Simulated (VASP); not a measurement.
# InSe: interstitial H from one void to a neighbouring one

Aim: the barrier for one hop in InSe: interstitial H from one void to a neighbouring one. The start is a cell from a database of measured crystal structures.

Main program and level: VASP 6.6.1; PBE; plane waves and PAW (In, Se), in the first sound run; inputs show where later runs differ.

The database entry behind the starting cell differs from later determinations by our own check (c about 1.7 % long), so it need not match the best structure at ambient conditions.

### 1. The host crystal

The structure is hexagonal, space group P6_3/mmc (No. 194). Conventional cell: a = 4.050 Å, b = 4.050 Å, c = 16.930 Å, α = 90.00°, β = 90.00°, γ = 120.00°. Nearest to In lie 3 Se at 2.52 Å. Se has 3 In at 2.52 Å nearest. Farther neighbours and most contacts between anions are not listed.

Structure file:

```xyz
8
Lattice="4.0500 0.0000 0.0000 -2.0250 3.5074 0.0000 0.0000 0.0000 16.9300" Properties=species:S:1:pos:R:3 pbc="T T T"
In    2.0250    1.1691   14.2720
In    0.0000    2.3383    5.8070
In    2.0250    1.1691   11.1230
In    0.0000    2.3383    2.6580
Se    2.0250    1.1691    6.7381
Se    0.0000    2.3383   15.2031
Se    2.0250    1.1691    1.7269
Se    0.0000    2.3383   10.1919
```

### 2. Relax the host

The later steps need the crystal at this functional's own lattice; a raised cutoff keeps the stress reliable while the cell changes.

The input, INCAR:

```
SYSTEM = InSe
PREC = Accurate
ENCUT = 350
EDIFF = 1E-06
NELM = 120
ISMEAR = 0
SIGMA = 0.1
LREAL = .FALSE.
ALGO = Normal
GGA = PE
NBANDS = 26
LORBIT = 11
LWAVE = .FALSE.
LCHARG = .FALSE.
KPAR = 5
LASPH = .TRUE.
IBRION = 2
NSW = 40
ISIF = 3
EDIFFG = -0.02
POTIM = 0.4
```

The input, POSCAR:

```
InSe
1.0
    4.0500000000      0.0000000000      0.0000000000
   -2.0250000000      3.5074028853      0.0000000000
    0.0000000000      0.0000000000     16.9300000000
In Se
4 4
Direct
    0.6666666667      0.3333333333      0.8430000000
    0.3333333333      0.6666666667      0.3430000000
    0.6666666667      0.3333333333      0.6570000000
    0.3333333333      0.6666666667      0.1570000000
    0.6666666667      0.3333333333      0.3980000000
    0.3333333333      0.6666666667      0.8980000000
    0.6666666667      0.3333333333      0.1020000000
    0.3333333333      0.6666666667      0.6020000000
```

The input, KPOINTS:

```
Automatic mesh
0
Gamma
5 5 2
0 0 0
```

The projector-augmented-wave data sets are In and Se (PBE family, release 64).

Run with:

```
mpirun -np 5 vasp_std
```

The log of the run:

```text
[banner, memory and clock lines left out]
running    5 mpi-ranks, on    1 nodes
 distrk:  each k-point on    1 cores,    5 groups
 distr:  one band on    1 cores,    1 groups

 POSCAR found type information on POSCAR InSe
 POSCAR found :  2 types and       8 ions
|                                                                             |
|           W    W    AA    RRRRR   N    N  II  N    N   GGGG   !!!           |
|           W    W   A  A   R    R  NN   N  II  NN   N  G    G  !!!           |
|           W    W  A    A  R    R  N N  N  II  N N  N  G       !!!           |
|           W WW W  AAAAAA  RRRRR   N  N N  II  N  N N  G  GGG   !            |
|           WW  WW  A    A  R   R   N   NN  II  N   NN  G    G                |
|           W    W  A    A  R    R  N    N  II  N    N   GGGG   !!!           |
|                                                                             |
|     For optimal performance we recommend to set                             |
|       NCORE = 2 up to number-of-cores-per-socket                            |
|     NCORE specifies how many cores store one orbital (NPAR=cpu/NCORE).      |
|     This setting can greatly improve the performance of VASP for DFT.       |
|     The default, NCORE=1 might be grossly inefficient on modern             |
|     multi-core architectures or massively parallel machines. Do your        |
|     Unfortunately you need to use the default for GW and RPA                |
|     calculations (for HF NCORE is supported but not extensively tested      |
|     yet).                                                                   |
|                                                                             |

 LDA part: xc-table for (Slater+PW92), standard interpolation
 POSCAR, INCAR and KPOINTS ok, starting setup
 FFT: planning ... GRIDC
 FFT: planning ... GRID_SOFT
 FFT: planning ... GRID
 WAVECAR not read
 entering main loop
       N       E                     dE             d eps       ncg     rms          rms(c)
DAV:   1     0.158311341406E+03    0.15831E+03   -0.10465E+04   520   0.803E+02
DAV:   2    -0.122546011012E+02   -0.17057E+03   -0.16481E+03   690   0.154E+02
DAV:   3    -0.271739293841E+02   -0.14919E+02   -0.14840E+02   664   0.514E+01
DAV:   4    -0.274003787631E+02   -0.22645E+00   -0.22612E+00   664   0.725E+00
DAV:   5    -0.274039179880E+02   -0.35392E-02   -0.35358E-02   686   0.866E-01    0.114E+01
DAV:   6    -0.264589252820E+02    0.94499E+00   -0.13063E+00   588   0.406E+00    0.695E+00
DAV:   7    -0.262438619526E+02    0.21506E+00   -0.95169E-01   616   0.338E+00    0.126E+00
DAV:   8    -0.262257610234E+02    0.18101E-01   -0.10597E-01   654   0.132E+00    0.606E-01
DAV:   9    -0.262278656206E+02   -0.21046E-02   -0.13695E-02   590   0.500E-01    0.118E-01
DAV:  10    -0.262277482878E+02    0.11733E-03   -0.10085E-03   640   0.126E-01    0.773E-02
DAV:  11    -0.262279328264E+02   -0.18454E-03   -0.34454E-04   572   0.817E-02    0.235E-02
DAV:  12    -0.262279342183E+02   -0.13920E-05   -0.25639E-05   694   0.201E-02    0.771E-03
DAV:  13    -0.262279385127E+02   -0.42943E-05   -0.77435E-06   564   0.116E-02    0.916E-03
DAV:  14    -0.262279384712E+02    0.41436E-07   -0.19830E-06   468   0.599E-03
   1 F= -.26227938E+02 E0= -.26225853E+02  d E =-.262279E+02
 curvature:   0.00 expect dE= 0.000E+00 dE for cont linesearch  0.000E+00
 trial: gam= 0.00000 g(F)=  0.226E+01 g(S)=  0.334E+01 ort = 0.000E+00 (trialstep = 0.100E+01)
 search vector abs. value=  0.559E+01
 bond charge predicted
       N       E                     dE             d eps       ncg     rms          rms(c)
DAV:   1    -0.309256635231E+02   -0.46977E+01   -0.10943E+02   536   0.415E+01    0.989E+00
DAV:   2    -0.283177939440E+02    0.26079E+01   -0.84692E+00   572   0.129E+01    0.456E+00
DAV:   3    -0.279354425880E+02    0.38235E+00   -0.25821E+00   550   0.543E+00    0.196E+00
DAV:   4    -0.278613753208E+02    0.74067E-01   -0.10097E-01   576   0.148E+00    0.105E+00
DAV:   5    -0.278401327234E+02    0.21243E-01   -0.58175E-02   558   0.938E-01    0.432E-01
DAV:   6    -0.278411364872E+02   -0.10038E-02   -0.40518E-03   584   0.256E-01    0.242E-01
DAV:   7    -0.278419075451E+02   -0.77106E-03   -0.25089E-03   530   0.208E-01    0.590E-02
DAV:   8    -0.278419570167E+02   -0.49472E-04   -0.12461E-04   648   0.466E-02    0.314E-02
DAV:   9    -0.278419990388E+02   -0.42022E-04   -0.26901E-05   546   0.227E-02    0.152E-02
DAV:  10    -0.278420281745E+02   -0.29136E-04   -0.32507E-05   546   0.233E-02    0.451E-03
DAV:  11    -0.278420301394E+02   -0.19649E-05   -0.28934E-06   556   0.668E-03    0.277E-03
DAV:  12    -0.278420303227E+02   -0.18328E-06   -0.58986E-07   356   0.333E-03
   2 F= -.27842030E+02 E0= -.27841908E+02  d E =-.161409E+01
[... from here on, the cycles between the ionic steps are left out ...]
   3 F= -.28041136E+02 E0= -.28040850E+02  d E =-.181320E+01
   4 F= -.28204189E+02 E0= -.28204094E+02  d E =-.163053E+00
   5 F= -.28299960E+02 E0= -.28299520E+02  d E =-.258824E+00
   6 F= -.28354633E+02 E0= -.28353506E+02  d E =-.546732E-01
   7 F= -.28377798E+02 E0= -.28377630E+02  d E =-.778373E-01
   8 F= -.28382931E+02 E0= -.28382907E+02  d E =-.513387E-02
   9 F= -.28390717E+02 E0= -.28390657E+02  d E =-.129198E-01
  10 F= -.28392345E+02 E0= -.28392265E+02  d E =-.162786E-02
  11 F= -.28394616E+02 E0= -.28394449E+02  d E =-.389910E-02
  12 F= -.28395945E+02 E0= -.28395795E+02  d E =-.132823E-02
  13 F= -.28397194E+02 E0= -.28397069E+02  d E =-.257716E-02
  14 F= -.28396130E+02 E0= -.28396047E+02  d E =-.151364E-02
  15 F= -.28397375E+02 E0= -.28397263E+02  d E =-.275892E-02
  16 F= -.28398019E+02 E0= -.28397916E+02  d E =-.643479E-03
  17 F= -.28399849E+02 E0= -.28399772E+02  d E =-.247375E-02
  18 F= -.28403082E+02 E0= -.28403040E+02  d E =-.570649E-02
  19 F= -.28407976E+02 E0= -.28407966E+02  d E =-.106009E-01
  20 F= -.28412338E+02 E0= -.28412338E+02  d E =-.149625E-01
  21 F= -.28412471E+02 E0= -.28412471E+02  d E =-.150958E-01
  22 F= -.28415019E+02 E0= -.28415019E+02  d E =-.254761E-02
 trial-energy change:   -0.002548  1 .order   -0.002662   -0.006252    0.000927
 step:   1.6363(harm=  1.6583)  dis= 0.01308  next Energy=   -28.415084 (dE=-0.261E-02)
 bond charge predicted
       N       E                     dE             d eps       ncg     rms          rms(c)
DAV:   1    -0.284155202428E+02   -0.50138E-03   -0.41635E-02   520   0.809E-01    0.115E-01
DAV:   2    -0.284152431084E+02    0.27713E-03   -0.19386E-03   552   0.192E-01    0.533E-02
DAV:   3    -0.284151309105E+02    0.11220E-03   -0.21084E-04   576   0.573E-02    0.314E-02
DAV:   4    -0.284150879877E+02    0.42923E-04   -0.76744E-05   568   0.363E-02    0.122E-02
DAV:   5    -0.284150854137E+02    0.25741E-05   -0.17489E-05   650   0.165E-02    0.655E-03
DAV:   6    -0.284150856390E+02   -0.22532E-06   -0.82904E-07   318   0.442E-03
  23 F= -.28415086E+02 E0= -.28415086E+02  d E =-.261444E-02
 curvature:  -4.13 expect dE=-0.585E-03 dE for cont linesearch -0.506E-06
 trial: gam= 0.09053 g(F)=  0.165E-04 g(S)=  0.125E-03 ort =-0.450E-04 (trialstep = 0.185E+01)
 search vector abs. value=  0.269E-03
 reached required accuracy - stopping structural energy minimisation
```

It took 4.5 min on 5 MPI ranks of AMD EPYC 7R13 (Zen 3), shared host; peak memory 1.5 GiB; 21 min of CPU time.

Lines that name or quote the potential files are left out of all logs, and their timing lines are given in words.

From OUTCAR (step 2):

```text
ion  position               nearest neighbor table
   1  0.667  0.333  0.843-   6 2.52   6 2.52   6 2.52   3 3.15
   2  0.333  0.667  0.343-   5 2.52   5 2.52   5 2.52   4 3.15
   3  0.667  0.333  0.657-   8 2.52   8 2.52   8 2.52   1 3.15
   4  0.333  0.667  0.157-   7 2.52   7 2.52   7 2.52   2 3.15
   5  0.667  0.333  0.398-   2 2.52   2 2.52   2 2.52
   6  0.333  0.667  0.898-   1 2.52   1 2.52   1 2.52
   7  0.667  0.333  0.102-   4 2.52   4 2.52   4 2.52
   8  0.333  0.667  0.602-   3 2.52   3 2.52   3 2.52

  LATTYP: Found a hexagonal cell.
 ALAT       =     4.0500000000
 C/A-ratio  =     4.1802469136

 Subroutine GETGRP returns: Found 24 space group operations
 (whereof 12 operations were pure point group operations)

The static configuration has the point symmetry D_3d.
 The point group associated with its full space group is D_6h.

 Found     10 irreducible k-points:

   k-points           NKPTS =     10   k-points in BZ     NKDIM =     10   number of bands    NBANDS=     26

   dimension x,y,z NGX =    28 NGY =   28 NGZ =  108
   dimension x,y,z NGXF=    56 NGYF=   56 NGZF=  216

   ENCUT  =  350.0 eV  25.72 Ry    5.07 a.u.   6.18  6.18 25.83*2*pi/ulx,y,z

   NELECT =      36.0000    total number of electrons

 k-points in reciprocal lattice and weights: Automatic mesh
   0.00000000  0.00000000  0.00000000       0.020
   0.20000000  0.00000000  0.00000000       0.120
   0.40000000 -0.00000000  0.00000000       0.120
   0.20000000  0.20000000  0.00000000       0.120
   0.40000000  0.20000000  0.00000000       0.120
   0.00000000  0.00000000  0.50000000       0.020
   0.20000000  0.00000000  0.50000000       0.120
   0.40000000 -0.00000000  0.50000000       0.120
   0.20000000  0.20000000  0.50000000       0.120
   0.40000000  0.20000000  0.50000000       0.120

 average (electrostatic) potential at core
       1 -40.6745       2 -40.6745       3 -40.6745       4 -40.6745       5 -56.1381
       6 -56.1381       7 -56.1381       8 -56.1381

 E-fermi :   1.9636

 k-point     1 :       0.0000    0.0000    0.0000
  band No.  band energies     occupation
    ...
     14       0.6850      2.00000
     15       0.7327      2.00000
     16       0.7327      2.00000
     17       0.7780      2.00000
     18       1.6330      2.00000
     19       2.2942      0.00000
     20       3.0481      0.00000
     21       3.8367      0.00000
     22       3.8674      0.00000
     23       6.0558      0.00000
    ...

 k-point     2 :       0.2000    0.0000    0.0000
  band No.  band energies     occupation
    ...
     14       0.2851      2.00000
     15       0.3341      2.00000
     16       0.4006      2.00000
     17       1.0446      2.00000
     18       1.4371      2.00000
     19       3.5670      0.00000
     20       3.7986      0.00000
     21       4.2788      0.00000
     22       4.5006      0.00000
     23       5.5452      0.00000
    ...

 k-point     3 :       0.4000   -0.0000    0.0000
  band No.  band energies     occupation
    ...
     14      -0.1440      2.00000
     15      -0.1324      2.00000
     16      -0.0546      2.00000
     17       0.5067      2.00000
     18       0.6716      2.00000
     19       3.3638      0.00000
     20       3.3714      0.00000
     21       3.6667      0.00000
     22       3.7328      0.00000
     23       5.3968      0.00000
    ...

  Total       -0.1071944     -0.1071944     -0.0539175      0.0000000      0.0000000      0.0000000
  in kB       -0.6410577     -0.6410577     -0.3224445      0.0000000      0.0000000      0.0000000
  external PRESSURE =      -0.5348533 kB  Pullay stress =       0.0000000 kB

  energy-cutoff  :      350.00
  volume of cell :      267.91
      direct lattice vectors                 reciprocal lattice vectors
     4.104997200  0.000000000 -0.000000000     0.243605525  0.140645716  0.000000000
    -2.052498600  3.555031858  0.000000000    -0.000000000  0.281291431  0.000000000
    -0.000000000 -0.000000000 18.358158920     0.000000000 -0.000000000  0.054471693

 POSITION                                       TOTAL-FORCE (eV/Angst)
 -----------------------------------------------------------------------------------
      2.05250      1.18501     15.17814         0.000000      0.000000      0.003555
     -0.00000      2.37002      5.99906        -0.000000      0.000000      0.003555
      2.05250      1.18501     12.35909        -0.000000      0.000000     -0.003555
     -0.00000      2.37002      3.18002        -0.000000      0.000000     -0.003555
      2.05250      1.18501      7.27747         0.000000     -0.000000     -0.009725
     -0.00000      2.37002     16.45655        -0.000000      0.000000     -0.009725
      2.05250      1.18501      1.90161         0.000000      0.000000      0.009725
     -0.00000      2.37002     11.08069        -0.000000     -0.000000      0.009725
 -----------------------------------------------------------------------------------
    total drift:                               -0.000000      0.000000      0.000000

  FREE ENERGIE OF THE ION-ELECTRON SYSTEM (eV)
  ---------------------------------------------------
  free  energy   TOTEN  =       -28.4150856390 eV

  energy  without entropy=      -28.4150855986  energy(sigma->0) =      -28.41508562

 reached required accuracy - stopping structural energy minimisation

 total charge
# of ion       s       p       d       tot
------------------------------------------
    1        1.211   1.204   0.165   2.580
    2        1.211   1.204   0.165   2.580
    3        1.211   1.204   0.165   2.580
    4        1.211   1.204   0.165   2.580
    5        1.472   2.319   0.017   3.808
    6        1.472   2.319   0.017   3.808
    7        1.472   2.319   0.017   3.808
    8        1.472   2.319   0.017   3.808
--------------------------------------------------
tot         10.733  14.091   0.726  25.551

[... 3 further parts left out ...]
```

The gap is read on the k-mesh alone, so it is an upper bound where the band edges lie off the mesh. After so large a change of volume the plane waves of the start cell no longer fit, so the final stress carries a basis-set error. The data set In keeps the semicore shell frozen, which is cheaper and a little less accurate. The run keeps the 24 symmetry operations of its start, so it cannot find a distortion of lower symmetry.

Relaxation path (22 of 23):

| step | energy less that of the first step (eV) | largest force (eV/Å) | pressure (GPa) | volume (Å³) |
| --- | --- | --- | --- | --- |
| 1 | 0.0000 | 3.1057 | 8.94 | 240.49 |
| 2 | -1.6141 | 0.2667 | -3.53 | 289.82 |
| 3 | -1.8132 | 0.8347 | -1.42 | 275.19 |
| 4 | -1.9763 | 0.5341 | -1.00 | 267.90 |
| 5 | -2.0720 | 0.1304 | -0.08 | 257.11 |
| 6 | -2.1267 | 0.1169 | 0.32 | 253.73 |
| 7 | -2.1499 | 0.1271 | 0.87 | 249.38 |
| 8 | -2.1550 | 0.2155 | -0.44 | 254.92 |
| 9 | -2.1628 | 0.0733 | 0.11 | 252.48 |
| 10 | -2.1644 | 0.0669 | 0.07 | 253.23 |
| 11 | -2.1667 | 0.0477 | -0.10 | 255.50 |
| 13 | -2.1693 | 0.0893 | 0.13 | 255.38 |
| 14 | -2.1682 | 0.1587 | 0.44 | 255.23 |
| 15 | -2.1694 | 0.1077 | 0.21 | 255.34 |
| 16 | -2.1701 | 0.1046 | 0.21 | 255.52 |
| 17 | -2.1719 | 0.0954 | 0.20 | 256.08 |
| 18 | -2.1751 | 0.0759 | 0.18 | 257.19 |
| 19 | -2.1800 | 0.0363 | 0.16 | 259.40 |
| 20 | -2.1844 | 0.0472 | 0.14 | 263.81 |
| 21 | -2.1845 | 0.0750 | 0.14 | 265.19 |
| 22 | -2.1871 | 0.0140 | -0.08 | 268.35 |
| 23 | -2.1871 | 0.0097 | -0.05 | 267.91 |

```csv
"conventional cell, symmetrised",before,after,change
a (Å),4.050,4.105,+1.4 %
b (Å),4.050,4.105,+1.4 %
c (Å),16.930,18.358,+8.4 %
volume (Å³/atom),30.06,33.49,+11.4 %
```

The atoms that moved most (Å, as changes of fractional coordinates times the final cell):

```
atom     dx     dy      dz  length
 In2  0.000  0.000  -0.298   0.298
 In4  0.000  0.000   0.298   0.298
 In3  0.000  0.000   0.298   0.298
 In1  0.000  0.000  -0.298   0.298
 Se8  0.000  0.000   0.029   0.029
 Se5  0.000  0.000  -0.029   0.029
 Se6  0.000  0.000  -0.029   0.029
 Se7  0.000  0.000   0.029   0.029
```

The relaxed structure:

```cif
data_structure
_symmetry_space_group_name_H-M 'P 1'
_symmetry_Int_Tables_number 1
_cell_length_a 4.1050
_cell_length_b 4.1050
_cell_length_c 18.3582
_cell_angle_alpha 90.000
_cell_angle_beta 90.000
_cell_angle_gamma 120.000
_cell_volume 267.91
loop_
_atom_site_label
_atom_site_type_symbol
_atom_site_fract_x
_atom_site_fract_y
_atom_site_fract_z
_atom_site_occupancy
In1 In 0.66667 0.33333 0.82678 1
In2 In 0.33333 0.66667 0.32678 1
In3 In 0.66667 0.33333 0.67322 1
In4 In 0.33333 0.66667 0.17322 1
Se5 Se 0.66667 0.33333 0.39642 1
Se6 Se 0.33333 0.66667 0.89642 1
Se7 Se 0.66667 0.33333 0.10358 1
Se8 Se 0.33333 0.66667 0.60358 1
```

A gap read on the k-mesh alone can miss the band edges.

Numbers from this step:

```
electronic cycles                               : 190
electrons                                       : 36
free energy (TOTEN)                             : -28.42 eV
Fermi energy                                    : 1.964 eV
labelled metallic, from the levels on this mesh : no
gap on the k-mesh                               : 0.6612 eV
least direct gap on the k-mesh                  : 0.6612 eV
```

The run ended after 23 ionic steps, 2.187 eV below its first step, once forces and stress met EDIFFG = -0.02.

An edge changed by 8 % against the database cell. Without a dispersion term, weakly bound directions of a crystal swell by this much or more.

(Part 1 of 5 ends here.)

[Lines on the potential files, build, host, timing and source positions are cut from VASP's logs without a mark.]

[Logs are printed without paths, hosts, clocks, repeated set-up lines and the standing remarks that a program may print on its own settings, such as how far it seeks lower states.]

[Hosts, paths, dates, database ids (printed as entryN), source tags and the programs' standing remarks are cut or masked in the printed files.]

[Runs that stopped without an error message from VASP are left out.]
